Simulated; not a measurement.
Computed with an electronic-structure code, DFT PBE, scalar-relativistic, plane waves, PAW. All cells share a 420 eV cutoff and Γ-centred k meshes spaced at most about 0.3 Å⁻¹ (2π included). No spin polarisation.

All energies are static (0 K, no zero-point motion).

**Question.** Order these relaxed structures of Sn₃GeO₄ by energy, lowest first, with the energy over the lowest of them.
A.

Space group P4mm (No. 99). a = 3.811 Å, b = 3.811 Å, c = 9.898 Å, α = 90.00°, β = 90.00°, γ = 90.00°
```json
{"atom": "Sn", "site": "1b", "symmetry": "4mm", "x": "0.5000", "y": "0.5000", "z": "0.1243"}
{"atom": "Sn", "site": "1b", "symmetry": "4mm", "x": "0.5000", "y": "0.5000", "z": "0.6092"}
{"atom": "Sn", "site": "1a", "symmetry": "4mm", "x": "0.0000", "y": "0.0000", "z": "0.8857"}
{"atom": "Ge", "site": "1a", "symmetry": "4mm", "x": "0.0000", "y": "0.0000", "z": "0.3918"}
{"atom": "O", "site": "2c", "symmetry": "2mm.", "x": "0.0000", "y": "0.5000", "z": "0.0045"}
{"atom": "O", "site": "2c", "symmetry": "2mm.", "x": "0.0000", "y": "0.5000", "z": "0.4899"}
```

B.

Space group Cm (No. 8). a = 7.882 Å, b = 7.451 Å, c = 5.127 Å, α = 90.00°, β = 90.99°, γ = 90.00°
| atom | site | symmetry | x | y | z |
| --- | --- | --- | --- | --- | --- |
| Sn | 4b | 1 | 0.7474 | 0.7490 | 0.7736 |
| Sn | 2a | m | 0.4972 | 0.0000 | 0.2405 |
| Ge | 2a | m | 0.9665 | 0.0000 | 0.2130 |
| O | 2a | m | 0.2992 | 0.0000 | 0.9605 |
| O | 2a | m | 0.7369 | 0.0000 | 0.0390 |
| O | 4b | 1 | 0.5043 | 0.2871 | 0.0015 |

**Answer.** B (0 meV/atom), A (15 meV/atom). Counting O atoms around Ge and Sn (those within 1.25 times the shortest such distance or 1.15 times the sum of covalent radii; a plus sign parts nearer from farther groups; a slash parts the counts of unlike sites): B has Sn 2+2/4, Ge 3; A has Sn 4, Ge 4. Origin: A, invented; B, invented, then shaken at random and relaxed again.

No dispersion correction is applied, so the spacing and binding between layers, chains or molecules are poorly described (Cm, P4mm), and this can change margins and order among such cells. Cells relaxed within their symmetry can be saddle points. Some structure types and database cells were kept out of the candidates from the start, so a known form may be missing.
